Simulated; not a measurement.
Theory: DFT PBE, scalar-relativistic, plane waves, PAW. Settings: cutoff 420 eV, Γ-centred meshes spaced at most about 0.3 Å⁻¹ (2π included), Gaussian smearing. No spin polarisation.

All energies are static (0 K, no zero-point motion).

Question: Order these relaxed structures of RbIn3Cl4 by energy, lowest first, with the energy over the lowest of them.
A.

```xyz
8
Lattice="6.5182 0.0000 0.0000 0.0000 6.5182 0.0000 0.0000 0.0000 6.5182" Properties=species:S:1:pos:R:3 pbc="T T T"
Rb    0.0000    0.0000    0.0000
In    0.0000    3.2591    3.2591
In    3.2591    0.0000    3.2591
In    3.2591    3.2591    0.0000
Cl    3.2591    0.0000    0.0000
Cl    0.0000    3.2591    0.0000
Cl    0.0000    0.0000    3.2591
Cl    3.2591    3.2591    3.2591
```

B.

```xyz
8
Lattice="4.2603 -8.5019 0.0000 4.2603 8.5019 0.0000 0.0000 0.0000 4.3432" Properties=species:S:1:pos:R:3 pbc="T T T"
Rb    0.0000    0.0000    2.1716
In    4.2603    4.4712    0.0000
In    4.2603   -4.4712    0.0000
In    4.2603    0.0000    0.0000
Cl    1.9103   -1.9580    0.0000
Cl    6.6103   -1.9580    0.0000
Cl    1.9103    1.9580    0.0000
Cl    6.6103    1.9580    0.0000
```

C.

```xyz
8
Lattice="7.7889 0.0000 0.0000 0.0000 4.5070 0.0000 -0.0221 0.0000 7.9128" Properties=species:S:1:pos:R:3 pbc="T T T"
Rb   -0.0111    0.0000    3.9564
In    3.8834    2.2535    3.9564
In    0.0000    0.0000    0.0000
In    3.8944    2.2535    0.0000
Cl    6.4507    2.2535    5.9792
Cl    2.6183    0.0000    5.9304
Cl    5.1484    0.0000    1.9824
Cl    1.3160    2.2535    1.9336
```

Answer: A (0 meV/atom), C (22 meV/atom), B (81 meV/atom). Forms: A Pm-3m; C P2/m; B Cmmm. Counting Cl atoms around In and Rb (those within 1.25 times the shortest such distance or 1.15 times the sum of covalent radii; a plus sign parts nearer from farther groups; the shortest distance is added where it is long for a bond; a slash parts the counts of unlike sites): A has Rb 6, In 6 from 3.3 Å; C has Rb 6, In 6 from 3.2 Å/6 from 3.3 Å; B has Rb 8, In 2+2/4 from 3.1 Å. All come from invented guesses.

No dispersion correction is applied, so the spacing and binding between layers, chains or molecules are poorly described (Cmmm), and this can change margins and order among such cells. Cells relaxed within their symmetry can be saddle points. Some candidate types were left out of the draw beforehand, so a known form may be missing.
